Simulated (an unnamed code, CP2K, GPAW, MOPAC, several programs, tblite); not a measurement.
**What each method gives for SrI₂ (2H-MoS2 type)**

SrI₂ in the 2H-MoS2-type structure, relaxed with r2SCAN+rVV10 in the unnamed code, was computed with several methods. Space group P6_3/mmc (No. 194), hexagonal; conventional cell a = 4.547 Å, c = 14.869 Å, 44.38 Å³ an atom. Sr has 6 I at 3.30 Å; I has 3 Sr at 3.30 Å. Note: simulated data, non-magnetic, for a generated structure that need not be the stable one.

```cif
data_structure
_symmetry_space_group_name_H-M 'P 1'
_symmetry_Int_Tables_number 1
_cell_length_a 4.5472
_cell_length_b 4.5472
_cell_length_c 14.8690
_cell_angle_alpha 90.000
_cell_angle_beta 90.000
_cell_angle_gamma 120.000
_cell_volume 266.26
loop_
_atom_site_label
_atom_site_type_symbol
_atom_site_fract_x
_atom_site_fract_y
_atom_site_fract_z
_atom_site_occupancy
Sr1 Sr 0.33333 0.66667 0.25000 1
Sr2 Sr 0.66667 0.33333 0.75000 1
I1 I 0.66667 0.33333 0.38491 1
I2 I 0.66667 0.33333 0.11509 1
I3 I 0.33333 0.66667 0.88491 1
I4 I 0.33333 0.66667 0.61509 1
```

Gaps and times are for a single point on this cell; volume and bulk modulus come from each method's own relaxation or energy curve at fixed shape, which is too stiff where a cell has free coordinates or axes. Times are rough, from shared hosts (Arm Neoverse V2), and each method has its own mesh and cell size. A double dagger marks a value from a curve with shape and coordinates held. GFN1-xTB (tblite): levels, charges or heat of formation failed a check of plausibility, so no values are given. PM6 (MOPAC), PM7 (MOPAC), GFN1-xTB (tblite), GFN2-xTB (tblite) treat a cluster of cells at its zone centre, which samples few k points: where these miss a band edge, the gap comes out too large for that reason alone. Gaps from k meshes are read at a limited set of points (mesh, symmetry points, PBE's band edges), so each method's own least gap may be somewhat smaller. xTB and the PM methods were fitted mostly to molecules, and can miss a solid's gap by electronvolts. Minimal bases can be far off for gaps. Curves at held shape can't give the bulk modulus of a layered or molecular crystal, so none is listed. GLLB-SC's gap includes the derivative discontinuity. d marks a direct gap, i an indirect one (no mark: not told apart), a dash a value that wasn't computed or didn't pass its checks.

```
                          method              kind  gap (eV)  own volume (Å³/atom)  bulk modulus (GPa)  atoms computed  processor time
light PBE (260 eV, its own mesh)  light plane-wave    3.05 i                     –                   –               6           2.4 s
               GFN1-xTB (tblite)     tight binding         –                     –                   –              54               –
               GFN2-xTB (tblite)     tight binding      5.05                47.05‡                   –              54               –
                     PM6 (MOPAC)    semi-empirical      7.60                     –                   –              54               –
                     PM7 (MOPAC)    semi-empirical      7.89                     –                   –              54               –
                  PBE/SZV (CP2K)       small basis    2.01 d                     –                   –               6               –
                             PBE         semilocal    3.05 i                     –                   –               6            12 s
                 PBE/DZVP (CP2K)       small basis    3.19 i                46.21‡                   –               6               –
                          r2SCAN         semilocal    3.41 i                     –                   –               6            27 s
                  GLLB-SC (GPAW)   model potential      5.45                     –                   –               6               –
```

Against r2SCAN (3.41 eV) the nearest gap at the points sampled is that of PBE/DZVP (CP2K) (-0.22 eV) and the farthest that of PM7 (MOPAC) (+4.48 eV). r2SCAN is only a yardstick of convenience: semilocal gaps usually lie below measured ones, which GLLB-SC and hybrids aim to mend.

No spin-orbit coupling is included; it can move band edges with weight on the heavy atoms by tenths of an eV.
